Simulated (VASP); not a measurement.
# Ge (I4_1/amd) in VASP: single point with TB-mBJ

Aim: the single point of Ge with TB-mBJ.

All numbers are computed with VASP 6.6.1; they aren't measurements. Logs are shortened: lines on timing, memory, paths and dates and some standing lists are left out, and cuts for length are marked.

### Step 1. The crystal as given

The structure is tetragonal, space group I4_1/amd (No. 141). The conventional cell has a = 4.081 Å, b = 4.081 Å, c = 5.573 Å, α = 90.00°, β = 90.00°, γ = 90.00°. Around Ge (site symmetry -4m2) lie 4 Ge at 2.47 Å.

This isn't the form of Ge at room conditions, which is diamond.

### Step 2. Single point, TB-mBJ, non-collinear spin, zero start, spin-orbit coupling

Contents of POSCAR:

```
Ge
1.0
    0.0000000000      2.8855800000      2.7865650000
    2.8855800000      0.0000000000      2.7865650000
    2.8855800000      2.8855800000      0.0000000000
Ge
2
Direct
    0.0000000000      0.0000000000      0.0000000000
    0.2500000000      0.2500000000      0.2500000000
```

Contents of INCAR.step1:

```
ALGO = Normal
EDIFF = 1E-5
ENCUT = 520
GGA = PE
GGA_COMPAT = F
ISIF = 2
ISMEAR = 0
LASPH = T
LORBIT = 11
LREAL = F
LSORBIT = T
LWAVE = T
MAGMOM = 0 0 0 0 0 0
NBANDS = 40
NELM = 60
PREC = Accurate
SIGMA = 0.02
```

Contents of INCAR.step2:

```
ALGO = Normal
EDIFF = 1E-6
ENCUT = 520
GGA_COMPAT = F
ISIF = 2
ISMEAR = 0
ISTART = 1
LASPH = T
LCHARG = T
LORBIT = 11
LREAL = F
LSORBIT = T
LVHAR = T
LWAVE = F
MAGMOM = 0 0 0 0 0 0
METAGGA = MBJ
NBANDS = 40
NELM = 60
PREC = Accurate
SIGMA = 0.02
```

Contents of KPOINTS:

```
k-points
0
Gamma
  8 8 8
```

Potentials or basis: VASP PAW PBE potentials, release 64 (Ge_d).

Run with:

```console
$ cat potpaw_PBE.64/Ge_d/POTCAR > POTCAR
$ cp INCAR.step1 INCAR
$ mpirun -np 1 vasp_ncl > vasp.out
$ cp INCAR.step2 INCAR
$ mpirun -np 1 vasp_ncl > vasp.out
```

OUTCAR:

```text
EDIFF = 1E-6
   ENCUT = 520
   ISIF = 2
   ISMEAR = 0
   ISTART = 1
   LASPH = T
   LORBIT = 11
   LREAL = F
   LSORBIT = T
   METAGGA = MBJ
   NELM = 60
   PREC = Accurate

 ion  position               nearest neighbor table
   1  0.000  0.000  0.000-   2 2.47   2 2.47   2 2.47   2 2.47
   2  0.250  0.250  0.250-   1 2.47   1 2.47   1 2.47   1 2.47

  LATTYP: Found a body centered tetragonal cell.
 ALAT       =     4.0808263713
 C/A-ratio  =     1.3656866264

  Lattice vectors:

 A1 = (   0.0000000000,  -2.8855800000,  -2.7865650000)
 A2 = (   0.0000000000,   2.8855800000,  -2.7865650000)
 A3 = (   2.8855800000,   0.0000000000,   2.7865650000)

Analysis of symmetry for initial positions (statically):
=====================================================================
 Subroutine PRICEL returns:
 Original cell was already a primitive cell.

 Routine SETGRP: Setting up the symmetry group for a
 body centered tetragonal supercell.

 Subroutine GETGRP returns: Found 16 space group operations
 (whereof  8 operations were pure point group operations)
 out of a pool of 16 trial point group operations.

The static configuration has the point symmetry D_2d.
 The point group associated with its full space group is D_4h.

Analysis of symmetry for dynamics (positions and initial velocities):
=====================================================================
 Subroutine PRICEL returns:
 Original cell was already a primitive cell.

 Routine SETGRP: Setting up the symmetry group for a
 body centered tetragonal supercell.

 Subroutine GETGRP returns: Found 16 space group operations
 (whereof  8 operations were pure point group operations)
 out of a pool of 16 trial point group operations.

The dynamic configuration has the point symmetry D_2d.
 The point group associated with its full space group is D_4h.

Analysis of structural, dynamic, and magnetic symmetry:
=====================================================================
 Subroutine PRICEL returns:
 Original cell was already a primitive cell.

 Routine SETGRP: Setting up the symmetry group for a
 body centered tetragonal supercell.

 Subroutine GETGRP returns: Found 16 space group operations
 (whereof  8 operations were pure point group operations)
 out of a pool of 16 trial point group operations.

The overall configuration has the point symmetry D_2d.
 The point group associated with its full space group is D_4h.

 Subroutine INISYM returns: Found 16 space group operations
 (whereof  8 operations are pure point group operations),
 and found     1 'primitive' translations

----------------------------------------------------------------------------------------

                                     Primitive cell

  volume of cell :      46.4051

  direct lattice vectors                    reciprocal lattice vectors
     0.000000000  2.885580000  2.786565000    -0.173275390  0.173275390  0.179432384
     2.885580000  0.000000000  2.786565000     0.173275390 -0.173275390  0.179432384
     2.885580000  2.885580000  0.000000000     0.173275390  0.173275390 -0.179432384

  length of vectors
     4.011423243  4.011423243  4.080826371     0.303718129  0.303718129  0.303718129

  position of ions in fractional coordinates (direct lattice)
     0.000000000  0.000000000  0.000000000
     0.250000000  0.250000000  0.250000000

  ion indices of the primitive-cell ions
   primitive index   ion index
                 1           1
                 2           2

----------------------------------------------------------------------------------------

 KPOINTS: k-points

Automatic generation of k-mesh.
 Grid dimensions read from file:
 generate k-points for:    8    8    8

 Generating k-lattice:
[... 79 lines left out ...]
   IALGO  =     38    algorithm
   IMIX   =      4    mixing-type and parameters
     AMIX     =   0.40;   BMIX     =  1.00
     AMIX_MAG =   1.60;   BMIX_MAG =  1.00
  volume/ion in A,a.u.               =      23.20       156.58
  Fermi-wavevector in a.u.,A,eV,Ry     =   1.383372  2.614194 26.037722  1.913719
  Thomas-Fermi vector in A             =   2.507976
   LORBIT       =     11    0 simple, 1 ext, 2 COOP (PROOUT), +10 PAW based schemes
   METAGGA = MBJ    functional components
   LHFCALC =     F    Hartree Fock is set to
   AEXX    =    0.0000 exact exchange contribution
   IVDW    =     0    specifies the selected vdW correction
   LEPSILON=     F    determine dielectric tensor
   LRPA    =     F    only Hartree local field effects (RPA)
 Gauss-broadening in eV      SIGMA  =   0.02
  energy-cutoff  :      520.00
  volume of cell :       46.41
 maximum number of plane-waves:      2538
 NGX is ok and might be reduce to    30
   NGX = 15   NGY = 15   NGZ = 15

 number of electron      28.0000012 magnetization       0.0000000      0.0000000      0.0000000

 number of electron      28.0000012 magnetization       0.0000000     -0.0000000      0.0000000

 number of electron      28.0000012 magnetization      -0.0000000      0.0000000     -0.0000000

 Free energy of the ion-electron system (eV)
  ---------------------------------------------------
  ext. energy  EPLUGINS =         0.00000000
  ---------------------------------------------------
  free energy    TOTEN  =       219.59275627 eV

  energy without entropy =      219.59275627  energy(sigma->0) =      219.59275627

 E-fermi :   5.1433     XC(G=0): -11.3156

 val. band max:        4.9970680623   @ k =   0.0000   0.0000   0.0000
 cond. band min:       5.2985586083   @ k =   0.0000   0.0000   0.0000
 fundamental gap:      0.3014905460
 Fermi energy:         5.1432926928

 k-point     1 :       0.0000    0.0000    0.0000
  band No.  band energies     occupation
      1     -20.5602      1.00000
      2     -20.5602      1.00000
      3     -20.5575      1.00000
      4     -20.5575      1.00000
      5     -20.4895      1.00000
      6     -20.4895      1.00000
[... 1021 lines left out ...]
     39      14.3690      0.00000
     40      14.3690      0.00000

 [... further k-points ...]

------------------------ aborting loop because EDIFF is reached ----------------------------------------

  FORCE on cell =-STRESS in cart. coord.  units (eV):
  Direction    XX          YY          ZZ          XY          YZ          ZX
  --------------------------------------------------------------------------------------
  -------------------------------------------------------------------------------------
  Total     -210.8031924   -210.8031924   -209.6202115      0.0000000      0.0000000      0.0000000
  in kB    -7278.1726550  -7278.1726550  -7237.3291614      0.0000000      0.0000000      0.0000000
  external PRESSURE =   -7264.5581571 kB  Pullay stress =       0.0000000 kB

 VOLUME and BASIS-vectors are now :
 -----------------------------------------------------------------------------
  energy-cutoff  :      520.00
  volume of cell :       46.41
      direct lattice vectors                 reciprocal lattice vectors
     0.000000000  2.885580000  2.786565000    -0.173275390  0.173275390  0.179432384
     2.885580000  0.000000000  2.786565000     0.173275390 -0.173275390  0.179432384
     2.885580000  2.885580000  0.000000000     0.173275390  0.173275390 -0.179432384

 POSITION                                       TOTAL-FORCE (eV/Angst)
 -----------------------------------------------------------------------------------
      0.00000      0.00000      0.00000        -0.000000     -0.000000      0.000000
      1.44279      1.44279      1.39328         0.000000      0.000000      0.000000
 -----------------------------------------------------------------------------------
    total drift:                                0.000000      0.000000      0.000000

  FREE ENERGIE OF THE ION-ELECTRON SYSTEM (eV)
  ---------------------------------------------------
  free  energy   TOTEN  =       219.5927562692 eV

  energy  without entropy=      219.5927562692  energy(sigma->0) =      219.59275627

 Spin-Orbit-Coupling matrix elements

 Ion:    1  E_soc:     -0.0169706
 l=   1
     0.0000000    -0.0019296    -0.0019094
    -0.0019296     0.0000000    -0.0019296
    -0.0019094    -0.0019296     0.0000000
 l=   2
     0.0000000    -0.0001821     0.0000000    -0.0001821    -0.0007233
    -0.0001821     0.0000000    -0.0005425    -0.0001820    -0.0001810
     0.0000000    -0.0005425     0.0000000    -0.0005425     0.0000000
    -0.0001821    -0.0001820    -0.0005425     0.0000000    -0.0001810
    -0.0007233    -0.0001810     0.0000000    -0.0001810     0.0000000
 l=   3
     0.0000000     0.0000000     0.0000000     0.0000000     0.0000000     0.0000000     0.0000000
     0.0000000     0.0000000     0.0000000     0.0000000     0.0000000     0.0000000     0.0000000
     0.0000000     0.0000000     0.0000000     0.0000000     0.0000000     0.0000000     0.0000000
     0.0000000     0.0000000     0.0000000     0.0000000     0.0000000     0.0000000     0.0000000
     0.0000000     0.0000000     0.0000000     0.0000000     0.0000000     0.0000000     0.0000000
     0.0000000     0.0000000     0.0000000     0.0000000     0.0000000     0.0000000     0.0000000
     0.0000000     0.0000000     0.0000000     0.0000000     0.0000000     0.0000000     0.0000000

 Ion:    2  E_soc:     -0.0169706
 l=   1
     0.0000000    -0.0019296    -0.0019094
    -0.0019296     0.0000000    -0.0019296
    -0.0019094    -0.0019296     0.0000000
 l=   2
     0.0000000    -0.0001821     0.0000000    -0.0001821    -0.0007233
    -0.0001821     0.0000000    -0.0005425    -0.0001820    -0.0001810
     0.0000000    -0.0005425     0.0000000    -0.0005425     0.0000000
    -0.0001821    -0.0001820    -0.0005425     0.0000000    -0.0001810
    -0.0007233    -0.0001810     0.0000000    -0.0001810     0.0000000
 l=   3
     0.0000000     0.0000000     0.0000000     0.0000000     0.0000000     0.0000000     0.0000000
     0.0000000     0.0000000     0.0000000     0.0000000     0.0000000     0.0000000     0.0000000
     0.0000000     0.0000000     0.0000000     0.0000000     0.0000000     0.0000000     0.0000000
     0.0000000     0.0000000     0.0000000     0.0000000     0.0000000     0.0000000     0.0000000
     0.0000000     0.0000000     0.0000000     0.0000000     0.0000000     0.0000000     0.0000000
     0.0000000     0.0000000     0.0000000     0.0000000     0.0000000     0.0000000     0.0000000
     0.0000000     0.0000000     0.0000000     0.0000000     0.0000000     0.0000000     0.0000000

 total charge

# of ion       s       p       d       tot
------------------------------------------
    1        0.997   1.228  10.018  12.243
    2        0.997   1.228  10.018  12.243
--------------------------------------------------
tot          1.994   2.456  20.035  24.486

 magnetization (x)

# of ion       s       p       d       tot
------------------------------------------
    1       -0.000   0.000   0.000  -0.000
    2        0.000   0.000   0.000   0.000
--------------------------------------------------
tot         -0.000   0.000   0.000  -0.000

 magnetization (y)

# of ion       s       p       d       tot
------------------------------------------
    1        0.000   0.000   0.000   0.000
    2        0.000   0.000   0.000   0.000
--------------------------------------------------
tot          0.000   0.000   0.000   0.000

 magnetization (z)

# of ion       s       p       d       tot
------------------------------------------
    1       -0.000   0.000  -0.000  -0.000
    2        0.000  -0.000   0.000   0.000
--------------------------------------------------
tot          0.000  -0.000  -0.000   0.000
```

Run time: 15 min. Hardware: 1 thread of Intel Xeon Platinum 8259CL at 2.50GHz (Skylake/Cascade Lake), shared host; peak memory 0.39 GiB.

Results:

```
Net moment                                            : 0.00 μB per cell
Valence electrons inside the program's atomic spheres : Ge 12.24
```

Moments on the atoms (μB; x, y, z):
```
Ge  0.00 0.00 0.00
Ge  0.00 0.00 0.00
```

Caveat: the PAW data sets were made with another functional, which shifts forces and pressure a little.
